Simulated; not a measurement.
PbSe2 with different potentials

System: PbSe2, a cell derived from the structure in space group 140 by a strain and random displacements, 6 atoms in the cell.

```xyz
6
Lattice="3.2345 3.2303 -3.8946 -3.1881 3.2639 3.9611 3.1306 -3.1838 3.8469" Properties=species:S:1:pos:R:3 pbc="T T T"
Pb    0.7926    2.1188    0.0639
Pb    0.7654    2.0522    4.0199
Se    1.3968   -0.3159    5.8467
Se    3.0255    1.3142    1.9860
Se    1.6679    4.3952    2.0953
Se    3.1577    2.8967   -1.9156
```

All runs use HSE06; k-mesh 3×2×2 Γ-centred; Fermi–Dirac smearing of 0.15 eV; no spin polarisation; no spin–orbit coupling. Exact exchange at q = 0 is regularized (HFRCUT = 0 in VASP). The unnamed code's pressures include its basis correction. The all-electron reference is a plane-wave run on PAW datasets generated for this crystal and functional, not LAPW.

```tsv
run	pressure (GPa)	Fx on Se3 (eV/Å)
Unnamed-code PAW hard set, 700 eV	1.60	1.204
Unnamed-code PAW soft set 1, 420 eV	1.60	1.205
The unnamed code hand-made PAW, 580 eV	1.63	1.205
```

(1) What does the all-electron calculation give for these quantities?

Answers

(1) Unnamed-code all-electron PAW datasets made for this crystal, inner shells by Dirac's equation, 430 eV: pressure 1.63 GPa, Fx on Se3 1.207 eV/Å. All forces:

| atom | Fx (eV/Å) | Fy (eV/Å) | Fz (eV/Å) |
| --- | --- | --- | --- |
| Pb1 | -0.015 | -0.183 | 0.030 |
| Pb2 | -0.087 | 0.061 | -0.062 |
| Se3 | 1.207 | 0.771 | 0.123 |
| Se4 | -0.643 | -0.931 | 0.020 |
| Se5 | -0.871 | 0.879 | -0.169 |
| Se6 | 0.408 | -0.596 | 0.059 |

The k-mesh is coarse, so these values belong to this mesh and can lie far from the converged ones. Spin–orbit coupling is left out, which matters for 6p elements such as Tl, Pb and Bi. Potentials made with PBE were used with another functional (at least in: unnamed-code PAW hard set, 700 eV).
